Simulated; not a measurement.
# GeBr2: stable or not

The cell was found from a structure generator's guess, not taken from experiment.

Theory: DFT PBE, scalar-relativistic, plane waves, PAW. Plane waves to 420 eV, a 4×8×4 mesh through Γ for the 6-atom cell and 0.02 eV Gaussian smearing; no spin polarisation.

```xyz
6
Lattice="7.1953 0.0000 0.0000 0.0000 4.0634 0.0000 -1.5234 0.0000 7.2820" Properties=species:S:1:pos:R:3 pbc="T T T"
Ge    0.3376    1.0158    7.1689
Ge    5.3344    3.0475    0.1131
Br    2.5384    1.0158    5.6769
Br    6.4579    1.0158    1.6172
Br    3.1335    3.0475    1.6051
Br   -0.7860    3.0475    5.6648
```

Energies over the elements count from the elements' standard structures at the same level, with no fitted energy shifts. The references include crystalline Br.

Question: These tests were run: energy against the elements; random kick, then relaxation without symmetry; phonons on a 1×2×1 q mesh. What do they show?

Answer:

```tsv
test	result
energy against the elements	−0.584 eV/atom
random kick, then relaxation without symmetry	returns
phonons on a 1×2×1 q mesh	imaginary modes down to 15i cm⁻¹
```

It fails one test: phonons on a 1×2×1 q mesh. So it isn't even a local minimum.

Weakly bound directions are ill-defined at this level, which has no dispersion term. The reference form of Br is held partly by dispersion forces, which this level lacks. The kick test ran on a coarse mesh. The run for the phonons used a 4×8×4 k mesh.

Wall-clock times, where recorded: PBE single point (6 atoms), 3.1 s; PBE cell relaxation (6 atoms), 14 s; PBE phonon run, 5.8 min. They ran on 4 threads of Arm Neoverse V2. Launch command: `dft run input.yaml --threads 4 --pin off --max-ram 8192MiB --backend cpu --events-out ev --progress --plain --runs-dir out`. The times give a sense of scale, and aren't a controlled comparison. The hosts were shared, and the program was a development build.
